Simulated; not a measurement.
AlAs in the wurtzite structure was relaxed with 3 functionals in a PAW code, cell and atoms free, the symmetry of the start kept (meshes: PBE 12×12×4, r2SCAN 6×6×4, PBEsol 6×6×4). Spin-unpolarised throughout. Whether this structure exists isn't addressed.

The PBEsol result:
```yaml
crystal:
  lattice:
    - [4.00509, 0.00000, 0.00000]
    - [-2.00255, 3.46851, 0.00000]
    - [0.00000, 0.00000, 6.57646]
  atoms:
    - { symbol: Al, position: [0.33333, 0.66667, 0.00017] }
    - { symbol: Al, position: [0.66667, 0.33333, 0.50017] }
    - { symbol: As, position: [0.33333, 0.66667, 0.37483] }
    - { symbol: As, position: [0.66667, 0.33333, 0.87483] }
```

Space group P6_3mc (No. 186), hexagonal; conventional cell a = 4.005 Å, c = 6.576 Å, 22.84 Å³ an atom. Al is surrounded by 4 As at 2.45–2.46 Å; As is surrounded by 4 Al at 2.45–2.46 Å.

Task: What lattice does PBE give?

Result: a = 4.042 Å, c = 6.642 Å; the volume differs by +2.9 % from PBEsol's. Al has 4 As at 2.48–2.49 Å; As has 4 Al at 2.48–2.49 Å.

Task: How does the cell change with r2SCAN?

Result: a = 4.007 Å, c = 6.584 Å; the volume differs by +0.2 % from PBEsol's. Around Al lie 4 As at 2.46–2.47 Å; around As lie 4 Al at 2.46–2.47 Å.

Task: Held at the r2SCAN cell, what mean stress does PBE find, and does its sign point to its own minimum?

Result: Yes. PBE +1.85 GPa, and its relaxed volume is +2.6 % from r2SCAN's. Compression counts positive, so a positive stress asks for a larger cell.

Wall-clock times with 4 atoms in the input: PBEsol relaxation, 8.6 s; PBE band structure, 9 s; r2SCAN relaxation, 16 s; PBE relaxation, 42 s. They ran on 2 threads (processor not recorded). The times give a sense of scale, and aren't a controlled comparison. The program was a development build.
